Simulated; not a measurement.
# CoN (zincblende): equation of state and elastic constants

The task here is to estimate one member of a computed series from the others.

Computed with an electronic-structure code (DFT PBEsol, scalar-relativistic, plane waves, PAW, unless a step's input says otherwise).

## The system as given

Symmetry: F-43m, No. 216, cubic system. The conventional cell has a = 4.197 Å, b = 4.197 Å, c = 4.197 Å, α = 90.00°, β = 90.00°, γ = 90.00°. Co (site symmetry -43m) is surrounded by 4 N at 1.82 Å. N (site symmetry -43m) is surrounded by 4 Co at 1.82 Å.

Structure file:

```cif
data_structure
_symmetry_space_group_name_H-M 'P 1'
_symmetry_Int_Tables_number 1
_cell_length_a 2.9679
_cell_length_b 2.9679
_cell_length_c 2.9679
_cell_angle_alpha 60.000
_cell_angle_beta 60.000
_cell_angle_gamma 60.000
_cell_volume 18.49
loop_
_atom_site_label
_atom_site_type_symbol
_atom_site_fract_x
_atom_site_fract_y
_atom_site_fract_z
_atom_site_occupancy
Co1 Co 0.00000 0.00000 0.00000 1
N1 N 0.25000 0.25000 0.25000 1
```

This cell comes from an earlier session at PBEsol: 9.243 Å³/atom at 0.13 GPa, on a 12×12×12 mesh.

Volume factors to run: 0.980, 1.020, 0.960, 1.040.

The first run:

The input, input.yaml:

```yaml
crystal:
  lattice:
    - [0.0, 2.0845320322, 2.0845320322]
    - [2.0845320322, 0.0, 2.0845320322]
    - [2.0845320322, 2.0845320322, 0.0]
  atoms:
    - { symbol: Co, position: [0.0, 0.0, 0.0], spin: 0.05 }
    - { symbol: "N", position: [0.25, 0.25, 0.25] }
basis:
  ecutwfc: 420
  ecutrho_ratio: 4
kpoints:
  mp_grid: { grid: [12, 12, 12] }
hamiltonian:
  xc: pbesol
scf:
  occupations: { method: gaussian, width: 0.05 }
output:
  forces: true
  stress: true
  eigenvalues: true
  populations: true
magnetization:
  spin_polarized: true
```

Steps of the session up to this table: At 0.980 of the relaxed volume; Volume × 1.020; Volume × 0.960; Scaling the volume by 1.040.

One table of the session follows, with a row left open; its other results are not shown here.

```
volume (Å³/atom)  energy (meV/atom)  pressure (GPa)
           8.873              14.13           12.54
           9.058               3.50            6.00
           9.243               0.00            0.13
           9.428                  ?               ?
           9.612              11.67           -9.88
```

Estimate the missing values for volume (Å³/atom) = 9.428.

Worked estimate for «energy (meV/atom)». A straight line through the neighbours (9.243, 0.00) and (9.612, 11.67) gives 0.00 + (11.67 − 0.00) × (9.428 − 9.243) / (9.612 − 9.243) = 5.85; a parabola fitted to 3 rows on both sides gives 2.75.

**Answer.** energy (meV/atom): 2.99; pressure (GPa): -5.14. In «energy (meV/atom)» the line misses by +2.86 and the parabola by -0.24.

volume (Å³/atom), energy (meV/atom) and a bar:
```
     8.87       14.1 ##############################
     9.06        3.5 #######
     9.24        0.0 
     9.43        3.0 ######
     9.61       11.7 #########################
```

To keep in mind: Warnings in the runs' records: seeded moment not kept.

Run times: 6 of the runs behind this (inputs of 2 atoms) took 3.5 to 61 s of wall time each (median 4.3 s), on 4 threads (processor not recorded). Among them: PBEsol single point (4 runs), 3.5 to 4.5 s each; PBEsol elastic-constant run, 61 s. Each time covers all that its run computed. The program was a development build.
